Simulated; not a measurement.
input.yaml

```yaml
crystal:
  lattice:
    - [0.0, 2.7458828203, 2.7458828203]
    - [2.7458828203, 0.0, 2.7458828203]
    - [2.7458828203, 2.7458828203, 0.0]
  atoms:
    - { symbol: Ca, position: [0.0, 0.0, 0.0] }
hamiltonian:
  xc: r2scan
  pseudopotentials:
    kind: paw
    paw:
      Ca: "pseudopotentials/Ca.paw"
basis:
  ecutwfc: 500
  fft_grid_basis: typed
kpoints:
  mp_grid: { grid: [16, 16, 16], shift: [0, 0, 0] }
magnetization:
  spin_polarized: false
scf:
  occupations: { method: fermi_dirac, width: 0.1 }
output:
  stress: true
```

Output

```
Engine: dft, x86_64-unknown-linux-gnu
Pseudopotentials: kind: paw
Pseudopotential: Ca, paw, valence charge 10, recommended cutoff 500 eV (meta_gga) 
Functional definition: r2SCAN
  parameter k0 = 0.174
  parameter k1 = 0.065
  parameter a1 = 4.9479
  exchange = r2scan_x(k0 = k0, k1 = k1, a1 = a1)
  correlation = r2scan_c
Crystal: 1 atoms, lattice volume = 41.407 Å³
Basis set: ecut = 500 eV, 1067 PW (Γ), exchange–correlation on 120×120×120 points (64 copies of the dense FFT grid, shifted against one another)
Bands: 9, of which v1, the nominal top of the filled ones, is band 5 counted from 1 (4 counted from 0)
Symmetry: 48 space group operations
Space group: Fm-3m (ITA 225), of the structure as read, at distance tolerance 3.5e-5 Å
k-points: 145 of 4096
Non-local potential: Ca, projectors of the file, l = 0: 3, l = 1: 2, l = 2: 2
PAW form: soft (Blöchl's): semilocal exchange-correlation on the pseudo side does not see the compensation charge
PAW frozen core: Ca, regenerated for the run's functional (the file was generated under x = pbe(κ = 0.804, μ = 0.2195149727645171), c = pbe(β = 0.06672455060314922))
PAW one-centre angular grid: Ca, 302 points (default); XC on 160 Gauss nodes
Initial density: superposition of atomic densities (neutral atoms: chi_scale 0, normalization atom), corrected by the library's trained network
Initial wavefunctions: pseudopotential atomic-orbital guess
Functional: x = r2scan, c = r2scan; τ floored in thin density (d = 2e-4 eV/Å³)
SCF iter   1: F=—  HF=-1821.669227 eV  |F-HF|=—  |Δ(HF+E_count)|=         —  Δρ=4.41e-3  dr2=7.95e-3  dr2_τ=1.22e-3  ethr=1.77e-3  ⟨swp⟩=5.7  Hψ=10460  notcnv=0
SCF iter   2: F=—  HF=-1821.688920 eV  |F-HF|=—  |Δ(HF+E_count)|=   1.97e-2  Δρ=2.36e-3  dr2=2.84e-3  dr2_τ=6.19e-5  ethr=7.95e-5  ⟨swp⟩=2.7  Hψ=3624  notcnv=0
SCF iter   3: F=—  HF=-1821.688717 eV  |F-HF|=—  |Δ(HF+E_count)|=   2.04e-4  Δρ=2.33e-4  dr2=2.73e-5  dr2_τ=8.35e-6  ethr=2.84e-5  ⟨swp⟩=2.1  Hψ=2433  notcnv=0
SCF iter   4: F=—  HF=-1821.688764 eV  |F-HF|=—  |Δ(HF+E_count)|=   4.71e-5  Δρ=6.95e-5  dr2=1.80e-6  dr2_τ=2.53e-7  ethr=2.73e-7  ⟨swp⟩=2.0  Hψ=2036  notcnv=0
SCF iter   5: F=—  HF=-1821.688763 eV  |F-HF|=—  |Δ(HF+E_count)|=   4.74e-7  Δρ=2.30e-5  dr2=1.39e-7  dr2_τ=1.86e-8  ethr=1.80e-8  ⟨swp⟩=2.8  Hψ=2066  notcnv=0
SCF iter   6: F=-1821.688763 eV  HF=-1821.688763 eV  |F-HF|=4.07e-10  |Δ(HF+E_count)|=   1.08e-7  Δρ=2.51e-6  dr2=2.63e-9  dr2_τ=1.84e-10  ethr=1.00e-9  ⟨swp⟩=4.0  Hψ=3546  notcnv=0
SCF 1 converged in 6 iterations: F = -1821.688763 eV  dr2 = 2.63e-9
SCF converged after 6 iterations
Free energy (F): -1821.688763 eV
Harris-Foulkes:  -1821.688763 eV  (|F-HF|=4.07e-10)
Internal energy: -1821.652850 eV  (E = F + TS)
E sigma→0 (E₀):  -1821.670807 eV
Entropy (-TS):   -0.035913 eV (-35.913 meV/atom)
Fermi energy:    5.110119 eV
--- Per-component energies (eV) ---
  E_band       = -182.187672
  E_kinetic    = 275.340788
  E_local      = -840.688743  (includes V_loc(G=0)·N_el)
  E_nonlocal   = 63.197795
  E_hartree    = 280.462926
  E_xc         = -134.965241
  E_vxc        = -191.359857  (∫ρ·V_xc dr)
  E_paw        = -863.694438  (= ΣΔE_a)
  E_vpaw       = -61.176106  (= ΣTr[D̂ρ^β])
  E_aug_tail   = -0.000004  (compensation charges beyond the density's cutoff)
  E_vtau       = 11.572951  (kinetic-family band-sum trace: ∫τ·v_τ [+ j·A + Jᵃ·Aᵃ] dr)
  E_ewald      = -601.085268
  E_core_change = -0.220665  (= ΣΔE_core)
  E_smearing   = -0.035913  (= −TS)
  E_closure    = 0.000000  (closes the sum)
  Σ components = -1821.688763   (vs F -1821.688763, Δ=0.00e0)
--- Stress (GPa, compression-positive) ---
        0.790081       0.000000       0.000000
        0.000000       0.790081       0.000000
        0.000000      -0.000000       0.790081
  P = ⅓ Tr σ = 0.7901 GPa (7.901 kbar)
```

Time and hardware: the r2SCAN equation of state behind this needed 6.9 s on one thread (processor not recorded). The program was a development build.
